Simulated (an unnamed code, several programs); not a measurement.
An ordered 4-atom cell of B2SbN on the zincblende lattice (P-4m2), relaxed with PBE in the unnamed code (plane waves, PAW): it is tetragonal, P-4m2 (No. 115); conventional cell a = 3.152 Å, c = 4.637 Å, 11.52 Å³ an atom. N has 4 B at 1.77 Å; B has 2 N at 1.77 Å and 2 Sb at 2.19 Å; Sb has 4 B at 2.19 Å and 4 Sb at 3.15 Å. The cell was then scaled with its shape and fractional coordinates held, which makes it stiffer than a relaxed compression. No spin polarisation and no zero-point or thermal motion; the cell was built from a prototype and may be hypothetical.

```csv
V (Å³/atom),E (meV/atom)
10.827,23.63
11.173,5.77
11.519,0.00
12.210,17.66
```

(1) Pass a cubic E = c₀ + c₁u + c₂u² + c₃u³, with u = V − 11.432 Å³, through these points.

(2) Where is the minimum, and what bulk modulus follows?

(3) Predict the energy and the pressure at the withheld volume, 11.864 Å³.

## Answers

(1) c₀ = 0.41, c₁ = -8.567, c₂ = 45.007, c₃ = -7.0629 (meV and Å³).

(2) dE/du = 0 at u = +0.097, so V₀ = 11.53 Å³. B = V₀ d²E/dV² = 11.53 × (2c₂ + 6c₃u) = 11.53 × 85.885 = 990 meV/Å³, and 1 meV/Å³ is 0.16022 GPa: 159 GPa. A third-order Birch-Murnaghan fit to all five points gives 11.53 Å³ and 158 GPa.

(3) With u = +0.432: E ≈ 4.54 meV and P = −dE/dV ≈ -4.22 GPa. The run gives 4.38 meV and, from its stress, -4.19 GPa.

Cost: 5 of the runs behind this (PBE single point; inputs of 4 atoms) took 2.1 to 2.3 s of wall time each (median 2.1 s), on 2 threads of Arm Neoverse N1. Launch command: `dft run input.yaml --threads 2 --pin off --max-ram 2764MiB --backend cpu --events-out ev --progress --plain --runs-dir out`. The hosts were shared with other jobs. The unnamed code was a development build.
